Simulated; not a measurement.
Structures of Be$_{3}$Ga: which is lowest?

Plane-wave DFT with scalar-relativistic PAW potentials, cutoff 420 eV, Γ-centred meshes chosen by cell and gap, Gaussian smearing with energies taken to zero width. Every cell was relaxed (cell and atoms) in a run of its own, within the symmetry of its start. Functional: PBE.

Relaxed structures (starts from databases or built by putting these elements on another compound's sites):
A. Pm-3n, 8 atoms in the computed cell, a = 4.374 Å; sites (symmetry × multiplicity) Be -4m.2 × 6, Ga m-3. × 2; start: built
B. Pm-3m, 4 atoms in the computed cell, a = 3.475 Å; sites (symmetry × multiplicity) Be 4/mm.m × 3, Ga m-3m × 1; start: built

Task: Rank them by energy. Could pressure change the order?

Result:
| structure | group | E − E(lowest) (meV/atom) | V (Å³/atom) | gap on mesh (eV) |
| --- | --- | --- | --- | --- |
| A | Pm-3n | 0.0 | 10.46 | 0.00 |
| B | Pm-3m | 15.5 | 10.49 | 0.00 |

A is lowest, 15 meV/atom under B. The two lowest differ in volume by under 3 %, too little for a first-order estimate of what pressure does to that pair (other pairs aren't weighed here); with rigid cells even 3 % in favour of the higher one would need about 8 GPa. Other structures may lie lower than all of these, and vibrations aren't counted.

Run times: of two timed runs behind this (PBE cell relaxation; inputs of 4 to 8 atoms), the shorter took 15 s of wall time and the longer 18 s, on one thread of Arm Neoverse V2. Launch command: `dft run input.yaml --threads 1 --pin off --max-ram 2560MiB --backend cpu --events-out ev --progress --plain --runs-dir out`. The hosts were shared, and the program was a development build.
